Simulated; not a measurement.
What a change of settings does to a run on CsCl

The cell was built from the zincblende type and relaxed in the same program, and has space group F-43m; it needn't be a known or the stable phase.

First run: DFT, PBE, all-electron PAW with datasets made for the crystal, scalar-relativistic.

Command: `dft run input.yaml --threads 1 --pin off --max-ram 2048MiB --backend cpu --events-out ev --progress --plain --runs-dir out` The run took 15 s on 1 thread of Arm Neoverse V2, on a shared host.

```yaml
crystal:
  lattice:
    - [0.0, 3.9102393445, 3.9102393445]
    - [3.9102393445, 0.0, 3.9102393445]
    - [3.9102393445, 3.9102393445, 0.0]
  atoms:
    - { symbol: Cs, position: [0.0, 0.0, 0.0] }
    - { symbol: Cl, position: [0.25, 0.25, 0.25] }
kpoints:
  mp_grid: { grid: [10, 10, 10] }
  band_path:
    path:
      - [0.0, 0.0, 0.0]
      - [-0.5, -0.5, 0.0]
      - [-0.375, -0.375, 0.25]
      - [-0.375, 0.0, 0.375]
      - [0.0, 0.0, 0.0]
      - [0.0, 0.0, 0.5]
      - [-0.5, -0.25, 0.25]
      - [-0.5, -0.5, 0.0]
    npoints: 8
scf:
  occupations: { method: fermi_dirac, width: 0.03 }
hamiltonian:
  xc: pbe
  pseudopotentials: { kind: all_electron, datasets: crystal }
output:
  forces: true
  stress: true
  eigenvalues: true
  efg: { contact_densities: true }
```

Result: converged; pressure 0.01 GPa; gap on the k mesh 4.33 eV; 7 SCF iterations.

Spin–orbit coupling is left out, though it moves levels of the heavy atoms by tenths of an eV or more.

The input is then changed:

```diff
@@ -8,5 +8,5 @@
     - { symbol: Cl, position: [0.25, 0.25, 0.25] }
 kpoints:
-  mp_grid: { grid: [10, 10, 10] }
+  mp_grid: { grid: [5, 5, 5], shift: [0.5, 0.5, 0.5] }
   band_path:
     path:
@@ -21,5 +21,5 @@
     npoints: 8
 scf:
-  occupations: { method: fermi_dirac, width: 0.03 }
+  occupations: { method: methfessel_paxton, width: 0.025 }
 hamiltonian:
   xc: pbe
```

Q: What does the second run give?

A: It converged; energy at zero smearing 0.0 meV/atom from the first run; pressure 0.01 GPa; gap on the k mesh 4.47 eV (the mesh can miss the band edges); 7 SCF iterations.
